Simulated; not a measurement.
**Relaxing GaI₂**

All numbers below come from DFT PBE, scalar-relativistic, plane waves, PAW. Cutoff 420 eV, Γ-centred k mesh, Gaussian smearing, no spin polarisation in the final step.

The start puts GaI₂ on the tetragonal zirconia structure type (P4_2/nmc, No. 137), with Ga in place of Zr, I in place of O, at a guessed volume.

```
CELL_PARAMETERS angstrom
5.33936 0.00000 0.00000
0.00000 5.33936 0.00000
0.00000 0.00000 7.68663
ATOMIC_POSITIONS crystal
Ga 0.00000 0.00000 0.00000
Ga 0.50000 0.50000 0.50000
I 0.00000 0.50000 0.20300
I 0.00000 0.50000 0.70300
I 0.50000 0.00000 0.29700
I 0.50000 0.00000 0.79700
```

Steps on the 4×4×2 mesh (6 atoms). 12 of 18 steps are shown, and the free energy counts from the last. Trial steps that were taken back and renewals of the plane-wave basis can be among the rows.

| step | ΔF (meV/atom) | V (Å³/atom) | P (GPa) | largest force component (eV/Å) |
| --- | --- | --- | --- | --- |
| 1 | 208.2 | 36.52 | 0.09 | 0.579 |
| 3 | 90.9 | 36.21 | 0.48 | 0.128 |
| 4 | 65.9 | 37.33 | 0.38 | 0.012 |
| 6 | 41.8 | 38.88 | 0.08 | 0.001 |
| 7 | 41.3 | 39.61 | -0.22 | 0.014 |
| 9 | 25.4 | 39.94 | 0.36 | 0.013 |
| 10 | 18.8 | 41.18 | 0.02 | 0.053 |
| 12 | 9.8 | 42.74 | 0.00 | 0.020 |
| 13 | 10.1 | 43.30 | -0.01 | 0.024 |
| 15 | 6.1 | 42.97 | 0.17 | 0.000 |
| 16 | 3.2 | 43.73 | 0.12 | 0.006 |
| 18 | 0.0 | 44.74 | 0.11 | 0.001 |

Steps on the 8×8×4 mesh (6 atoms). 6 of 8 steps are shown, and the free energy counts from the last.

| step | ΔF (meV/atom) | V (Å³/atom) | P (GPa) | largest force component (eV/Å) |
| --- | --- | --- | --- | --- |
| 1 | 2.1 | 44.74 | 0.22 | 0.010 |
| 2 | 1.6 | 45.47 | 0.08 | 0.007 |
| 3 | 1.2 | 46.24 | -0.02 | 0.002 |
| 4 | 0.9 | 47.17 | -0.07 | 0.003 |
| 5 | 0.5 | 48.32 | -0.07 | 0.003 |
| 8 | 0.0 | 48.15 | 0.00 | 0.001 |

A final relaxation ran on a 8×8×4 mesh. The relaxed crystal, P4_2/nmc (No. 137):

```cif
data_structure
_symmetry_space_group_name_H-M 'P4_2/nmc:1'
_symmetry_Int_Tables_number 137
_cell_length_a 4.8384
_cell_length_b 4.8384
_cell_length_c 12.3407
_cell_angle_alpha 90.000
_cell_angle_beta 90.000
_cell_angle_gamma 90.000
_cell_volume 288.90
loop_
_atom_site_label
_atom_site_type_symbol
_atom_site_symmetry_multiplicity
_atom_site_Wyckoff_symbol
_atom_site_fract_x
_atom_site_fract_y
_atom_site_fract_z
_atom_site_occupancy
Ga1 Ga 2 a 0.00000 0.00000 0.00000 1
I1 I 4 d 0.00000 0.50000 0.11503 1
```

- Volume per atom: 48.2 Å³
- Density: 3.7 g/cm³
- Energy over the elements: -0.33 eV/atom
- Gap on the 8×8×4 mesh: 0 eV (a metal)

Energies over the elements count from the elements' standard structures at the same level, with no empirical corrections.

The final run used a 8×8×4 mesh on its 6-atom cell and 0.10 eV smearing. For metals, differences of a few meV/atom aren't resolved. Weakly bound directions are ill-defined at this level, which has no dispersion term. Spin–orbit coupling is left out.

A structure relaxed within its symmetry needn't be a true minimum.

Cost: 4 runs of about 16 core-minutes in all, on Intel Xeon Platinum 8259CL (Skylake/Cascade Lake) (shared hosts).